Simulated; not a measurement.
## Stability of a relaxed cell of HCl6

Atoms and cell were relaxed at zero pressure (-3.1 % in volume from the start). The relaxed cell:

```xyz
7
Lattice="2.6419 4.5759 0.0000 -2.6419 4.5759 0.0000 -2.6419 1.5253 6.7468" Properties=species:S:1:pos:R:3 pbc="T T T"
H     0.0000    0.0000    0.0000
Cl   -1.4743    5.6235    1.5098
Cl    1.1509    5.0632    1.5098
Cl   -2.3184    3.0410    1.5098
Cl   -1.1675    5.0536    5.2370
Cl   -3.7928    5.6139    5.2370
Cl   -0.3235    7.6361    5.2370
```

Space group R-3 (No. 148); conventional cell a = 5.284 Å, b = 5.284 Å, c = 20.240 Å, α = 90.00°, β = 90.00°, γ = 120.00°.

Computed with plane-wave PAW DFT: r2SCAN, 500 eV cutoff, 4×4×4 Γ-centred mesh, gaussian occupations of width 0.044 eV. Spin: none; no U, no spin-orbit coupling.

Problem. Where does it lie against the elements?

Solution. 0.583 eV an atom at 0 K against the elements' lowest computed crystals and the free molecules of gases, with no empirical correction.

Problem. Is it stable against splitting into other phases?

Solution. Among the phases that we computed and relaxed alike, the lowest mixture with other formulas is 71 % Cl2 + 29 % HCl (shares of atoms). The cell lies 750 meV an atom above it, so it would gain by splitting into them.

The start was: a known structure type with other elements put in, at an estimated volume. An invented cell need not be a known compound.

Caveats: an odd electron count without spin, so a state with a moment may lie lower; differences under 20 meV an atom lie within the error of meshes and cutoff; the k mesh is coarse if the cell is a metal; the relaxation keeps the start's symmetry, so a distorted cell may lie lower; a metal without spin among anions, where moments or a distortion may lower the energy; zero-point energy is left out, some tens of meV an atom in hydrides, and rivals outside our set may lie lower; no dispersion correction, which matters between weakly bound layers.

The run behind this (7 atoms in its input) took 2.8 min (wall time) on 2 threads of Arm Neoverse V1, with a peak memory of 0.86 GiB. The command was `dft run input.yaml --threads 2 --pin off --max-ram 2560MiB --backend cpu --events-out ev --progress --plain --runs-dir out`. The host was shared, and the program was a development build.
